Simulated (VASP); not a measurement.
Wanted: the native input for a VASP 6.6.1 run.

```
Task                   : single point
Functional             : PBEsol
Potentials or basis    : VASP PAW PBE potentials, release 64 (Ta_pv, N)
Cutoff                 : 520 eV
k mesh                 : 7 × 7 × 7
Occupations            : gaussian, width 0.05 eV
Spin                   : no spin polarisation
Further INCAR settings : ALGO = Normal; EDIFF = 1e-07
```

The structure of TaN lies in POSCAR:

```
TaN
1.0
    0.0000000000      2.4911437700      2.4911437700
    2.4911437700      0.0000000000      2.4911437700
    2.4911437700      2.4911437700      0.0000000000
Ta N
1 1
Direct
    0.0000000000      0.0000000000      0.0000000000
    0.2500000000      0.2500000000      0.2500000000
```

The cell comes from a database or a generator and needn't be the stable form of this composition.

The input as run:

INCAR

```
SYSTEM = TaN
PREC = Accurate ; ENCUT = 520
EDIFF = 1E-7 ; ISMEAR = 0
SIGMA = 0.05 ; LREAL = .False.
LASPH = .True. ; NELM = 100
ALGO = Normal ; ISIF = 2
LWAVE = .False. ; LCHARG = .False.
GGA = PS
```

KPOINTS

```
Automatic mesh
0
Gamma
  7 7 7
  0 0 0
```

Potentials or basis: VASP PAW PBE potentials, release 64 (Ta_pv, N).

Launch:

```bash
$ cat potpaw_PBE.64/Ta_pv/POTCAR potpaw_PBE.64/N/POTCAR > POTCAR
$ mpirun -np 1 vasp_std > vasp.out
```

Results of the run:

| Item | Value |
| --- | --- |
| Pressure | -30.5 GPa |
| Band gap on the k mesh | none (metal or under the smearing width) |

Caveat: the pressure on the cell as given is tens of GPa; the PAW data sets were made with another functional, which shifts forces and pressure a little.

Wall time 5.4 s on 1 thread of Intel(R) Xeon(R) 6975P-C (Granite Rapids), on a shared host, peak memory 0.15 GiB.
